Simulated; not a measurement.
## Relaxing Sr3W

Computed with an electronic-structure code, DFT PBE, scalar-relativistic, plane waves, PAW. Cutoff 420 eV, Γ-centred k mesh, Gaussian smearing, no spin polarisation in the final step.

The start puts Sr3W on the anti-BiF3 (D0_3) structure type (Fm-3m, No. 225), with W in place of Bi, Sr in place of F, at a guessed volume.

```xyz
4
Lattice="0.0000 4.0205 4.0205 4.0205 0.0000 4.0205 4.0205 4.0205 0.0000" Properties=species:S:1:pos:R:3 pbc="T T T"
Sr    4.0205    4.0205    4.0205
Sr    2.0102    2.0102    2.0102
Sr    6.0307    6.0307    6.0307
W     0.0000    0.0000    0.0000
```

Cell and atoms relax at zero pressure; the relaxation can't lower the symmetry of the start.

Energies over the elements count from the elements' standard structures at the same level, with no empirical corrections.

(1) What does it relax into?

(2) What are its volume, energy, density and gap?

Answers

(1) It keeps Fm-3m (No. 225). The result has the BiF3 (D0_3) structure. Conventional cell: a = 8.171 Å. Sr on Wyckoff site b (1 atom of the primitive cell) is coordinated by 8 Sr at 3.54 Å and 6 W at 4.09 Å; around Sr on Wyckoff site c (2 atoms of the primitive cell) lie 4 Sr at 3.54 Å, 4 W at 3.54 Å and 6 Sr at 4.09 Å; around W lie 8 Sr at 3.54 Å and 6 Sr at 4.09 Å.

```
Sr W
1.0
     0.00000    4.08533    4.08533
     4.08533    0.00000    4.08533
     4.08533    4.08533    0.00000
Sr W
3 1
Cartesian
  4.0853 4.0853 4.0853
  2.0427 2.0427 2.0427
  6.1280 6.1280 6.1280
  0.0000 0.0000 0.0000
```

(2) The volume per atom is 34.09 Å³, the density is 5.44 g/cm³ and the energy over the elements is 1.22 eV/atom. The gap on the 10×10×10 mesh is 0 eV (a metal).

The final run used a 10×10×10 mesh on its 4-atom cell and 0.10 eV smearing. The k mesh leaves about 4 meV/atom of noise in metals. Spin–orbit coupling is left out. A structure relaxed within its symmetry needn't be a true minimum. The steps took about 30 core-seconds in all.

Cost: 2 runs of about 0.52 core-minutes in all, on Arm Neoverse V2 (shared hosts).